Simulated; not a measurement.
CrN:

```
Cr N
1.0
     0.00000    2.37642    2.37642
     2.37642    0.00000    2.37642
     2.37642    2.37642    0.00000
Cr N
1 1
Cartesian
  0.0000 0.0000 0.0000
  1.1882 1.1882 1.1882
```

The cell comes from a database or a generator and needn't be the stable form of this composition.

Base run:

```yaml
Program: an electronic-structure code
Functional: PBE
Potentials_or_basis: built-in PAW
Cutoff: "420 eV (not typed: the program's choice for these potentials)"
k_mesh: 8 × 8 × 8
Occupations: fermi-dirac, width 0.05 eV
Spin: collinear spin, ferromagnetic start
Starting_moments: "[4.5, 0.0] μB"
Fixed_moment: 4.5 μB
```

Its results: pressure 3.5 GPa; site moments Cr +2.95; N +0.52 μB.

Problem. The run is repeated on the same cell with these changes: fixed moment from 4.5 μB to 3 μB; moments at the start from [4.5, 0.0] to [3.0, 0.0]. What comes out?

Solution. Pressure -21.3 GPa; site moments Cr +2.55; N -0.21 μB.

Caveats: the total moment is fixed, so each spin has its own Fermi level; a cell with one magnetic atom can't hold antiferromagnetic order, which such compounds often take; the thresholds are loose for stress.

Cost: of two timed runs behind this (PBE single point; inputs of 2 atoms), the shorter took 2.5 s of wall time and the longer 3 s, on 2 threads of Intel Xeon Platinum 8259CL (Skylake/Cascade Lake). The hosts were shared, so the times are rough. The program was a development build.
